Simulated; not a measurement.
An input for a plane-wave PAW code:

```yaml
crystal:
  lattice:
    - [1.8657899674, 1.0772143399, 6.9704282879]
    - [-1.8657899674, 1.0772143399, 6.9704282879]
    - [0.0, -2.1544286798, 6.9704282879]
  atoms:
    - { symbol: Rb, position: [0.5, 0.5, 0.5] }
    - { symbol: Cm, position: [0.0, 0.0, 0.0], spin: 7.2 }
    - { symbol: O, position: [0.2773923336, 0.2773923336, 0.2773923336] }
    - { symbol: O, position: [0.7226076664, 0.7226076664, 0.7226076664] }
basis:
  ecutwfc: 420
  ecutrho_ratio: 4
kpoints:
  mp_grid: { grid: [6, 6, 6] }
hamiltonian:
  xc: pbe
  hubbard:
    sites:
      - { species: Cm, l: f, u_eff: 4.0, starting_ns: start.occupation_matrices }
    ns_hold: { iters: 6 }
scf:
  occupations: { method: gaussian, width: 0.05 }
  lower_state_search: "off"
output:
  forces: true
  stress: true
  eigenvalues: true
  populations: true
magnetization:
  spin_polarized: true
relax:
  f_tol: 0.04
  max_steps: 40
  cell: { stress_tol: 0.4, fix: [volume] }
```

Launched as:
```sh
dft run input.yaml --threads 2 --pin off --max-ram 3072MiB --backend cpu --events-out ev --progress --plain --runs-dir out
```

The file start.occupation_matrices holds the open shells' occupation matrices from the run at the neighbouring geometry.

The start was a prototype's sites filled with these elements, not a measured cell.

**Question.** Predict the main results.

**Answer.** Energy lowered by 2.6 meV/atom, pressure -5.4 GPa, gap on the mesh 1.73 eV, site spin moments Cm 6.53 μB (PBE+U, scalar-relativistic).

**Question.** About how long does the run take on 2 threads of Arm Neoverse V2 (shared host), and how much memory does it need?

**Answer.** About 25 s, with a peak of 0.54 GiB.

What the program printed, in part:

```
Rb: projections on atomic orbitals take those of the free atom [Ar 3d10] 4s2 4p6 5s1, of charge +0.00 (hamiltonian.pseudopotentials.projection_atoms); the dataset's partial waves leave at most 2.5e-6 of an orbital's norm unspanned inside its sphere
O: projections on atomic orbitals take those of the free atom [He] 2s2 2p4, of charge +0.00 (hamiltonian.pseudopotentials.projection_atoms); the dataset's partial waves leave at most 1.9e-8 of an orbital's norm unspanned inside its sphere
hamiltonian.hubbard.sites[].starting_ns: atoms 1 take their starting occupation matrices from start.occupation_matrices, whose run converged
Pseudopotentials: kind: paw
Pseudopotential: Rb, paw, valence charge 9, recommended cutoff 420 eV (normal), Rb.paw
Pseudopotential: Cm, paw, valence charge 18, recommended cutoff 420 eV (normal), Cm.paw
Pseudopotential: O, paw, valence charge 6, recommended cutoff 420 eV (normal), O.paw
Crystal: 4 atoms, lattice volume = 84.057 Å³
Basis set: ecut = 420 eV, 1667 PW (Γ), FFT grids on a1−a3, a2−a3, a3, exchange–correlation on 50×50×100 points (8 copies of the dense FFT grid, shifted against one another)
Bands: 28, of which v1, the nominal top of the filled ones, is band 20 counted from 1 (19 counted from 0)
Symmetry: 12 space group operations
Space group: R-3m (ITA 166), of the structure as read, at distance tolerance 4.4e-5 Å
Magnetic group: BNS 166.97 (UNI 1327), of the structure as read, at distance tolerance 4.4e-5 Å
k-points: 32 of 216
Initial density: superposition of atomic densities (chi_scale 0.1, normalization cell, long waves kept (reshape's long-wave potential 0.21 eV rms))
Starting moments: Σ|m| = 7.2 μB on 1 of 4 sites
Initial wavefunctions: pseudopotential atomic-orbital guess
Functional: x = pbe(κ = 0.804, μ = 0.21951), c = pbe(β = 0.06672)
```

SCF trace (energy estimate counted from the last row; the run made several SCF loops, for ionic steps, more bands or searches for a lower state, numbered loop.iteration):
| iteration | ΔE (eV) | density residual (eV) | M (μB) |
| --- | --- | --- | --- |
| 1.1 | 0.272 | 7.92e0 | 7.000 |
| 1.2 | 3.645 | 5.81e-1 | 7.000 |
| 1.3 | 2.471 | 3.08e-1 | 7.000 |
| 1.4 | 1.260 | 3.16e-2 | 7.000 |
| 1.5 | 0.589 | 1.15e-2 | 7.000 |
| 1.6 | 0.011 | 2.37e-3 | 7.000 |
| 1.7 | 0.011 | 3.33e-4 | 7.000 |
| 1.8 | 0.011 | 1.82e-4 | 7.000 |
| 1.9 | 0.011 | 6.06e-5 | 7.000 |
| 1.10 | 0.010 | 3.80e-5 | 7.000 |
| 1.11 | 0.010 | 4.45e-7 | 7.000 |
| 1.12 | 0.010 | 4.73e-8 | 7.000 |
| 1.13 | 0.010 | 5.84e-9 | 7.000 |
| … | … | … | … |
| 4.4 | 0.000 | 4.84e-10 | 7.000 |
| 4.5 | 0.000 | 9.12e-11 | 7.000 |
| 4.6 | 0.000 | 1.62e-11 | 7.000 |
| 4.7 | 0.000 | 3.03e-12 | 7.000 |

```
SCF converged after 7 iterations
Magnetization: 7.0000 μB (23.0000 up, 16.0000 down)
Absolute magnetization: 7.1088 μB (∫|ρ↑−ρ↓|, with the PAW one-centre terms)
Per-site moments (μB) at R_I (Å): [(0.00429, 1.29122), (6.52782, 1.01923), (-0.01953, 1.01923), (-0.01953, 1.01923)]
Free energy (F): -20600.843639 eV
E sigma→0 (E₀):  -20600.843639 eV
Fermi energy:    9.112596 eV
--- Specified on-site occupations, and those of the state reported ---
  electrons in the specified blocks: 7.0980 specified, 7.1007 found
  site 1 (l=f) ↓: largest change of an orbital's occupation 0.0010; electrons 0.1092 specified, 0.1132 found; spectral distance 0.0018
  site 1 (l=f) ↑: largest change of an orbital's occupation 0.0004; electrons 6.9888 specified, 6.9875 found; spectral distance 0.0006
--- Forces (eV/Å), atoms counted from 1 ---
  atom   1  Rb     0.00000000     0.00000000     0.00000000
  atom   2  Cm     0.00000000     0.00000000     0.00000000
  atom   3  O      0.00000000     0.00000000     0.00116691
  atom   4  O      0.00000000     0.00000000    -0.00116691
--- Stress (GPa, compression-positive) ---
       -5.491301       0.000000       0.000000
        0.000000      -5.491301       0.000000
        0.000000       0.000000      -5.113685
  P = ⅓ Tr σ = -5.3654 GPa (-53.654 kbar)
--- Relaxed structure (3 steps of the walk, 2 accepted, 1 SCFs on fresh bases) ---
  F+E_penalty+E_count = -20600.84363884 eV   max|allowed force component| = 1.167e-3 eV/Å   (the final SCF, on the basis selected at the relaxed cell)
  cell:  # Å, volume = 84.0573 Å³
    - [1.87437, 1.08217, 6.90675]
    - [-1.87437, 1.08217, 6.90675]
    - [0.00000, -2.16434, 6.90675]
  atoms:
    - { symbol: Rb, position: [0.50000, 0.50000, 0.50000] }
    - { symbol: Cm, position: [0.00000, 0.00000, 0.00000] }
    - { symbol: O, position: [0.27581, 0.27581, 0.27581] }
    - { symbol: O, position: [0.72419, 0.72419, 0.72419] }
--- Löwdin populations: 4 sites ---
  site symbol       q [e]    m [muB]
     0     Rb      8.1579     0.0049
     1     Cm     17.1197     7.0225
     2      O      6.7764    -0.0216
     3      O      6.7764    -0.0216
```

Scalar-relativistic only: spin–orbit splittings of the heavy atoms' levels are missing. Site moments are of spin, integrated over atomic spheres.
